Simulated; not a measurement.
Level of theory: DFT PBE, scalar-relativistic, plane waves, PAW. All cells share a 420 eV cutoff and Γ-centred k meshes spaced at most about 0.3 Å⁻¹ (about 0.25 or finer for metals, 2π included). No spin polarisation.

These are static total energies at zero pressure.

Compare these two cells of Sn3As2, each relaxed at this level.

A.

```xyz
5
Lattice="2.0915 1.2076 8.7437 -2.0915 1.2076 8.7437 0.0000 -2.4151 8.7437" Properties=species:S:1:pos:R:3 pbc="T T T"
Sn    0.0000    0.0000   20.7238
Sn    0.0000    0.0000    0.0000
Sn    0.0000    0.0000    5.5073
As    0.0000    0.0000   15.7172
As    0.0000    0.0000   10.5139
```

B.

```xyz
5
Lattice="4.2635 0.0000 0.0000 0.0000 4.2635 0.0000 0.0000 0.0000 7.5291" Properties=species:S:1:pos:R:3 pbc="T T T"
Sn    0.0000    2.1317    2.5353
Sn    2.1317    0.0000    4.9938
Sn    2.1317    2.1317    0.0000
As    2.1317    0.0000    2.1554
As    0.0000    2.1317    5.3737
```

Task: Which is lower in energy, and by how much?

Result: A is lower, by 119 meV/atom. A has the anti-tetradymite type, space group R-3m (No. 166), 26.5 Å³/atom and no gap on its mesh; B has space group P-4m2 (No. 115), 27.4 Å³/atom and no gap. Counting As atoms around Sn (those within 1.25 times the shortest such distance or 1.15 times the sum of covalent radii; a slash parts the counts of unlike sites), A has Sn 3/6 and B has Sn 4/5. The denser one is the lower, and pressure would at first widen the difference. Both come from invented guesses.

The zero gap of R-3m, P-4m2 may come from the functional, which often closes small gaps. Cells relaxed within their symmetry can be saddle points.
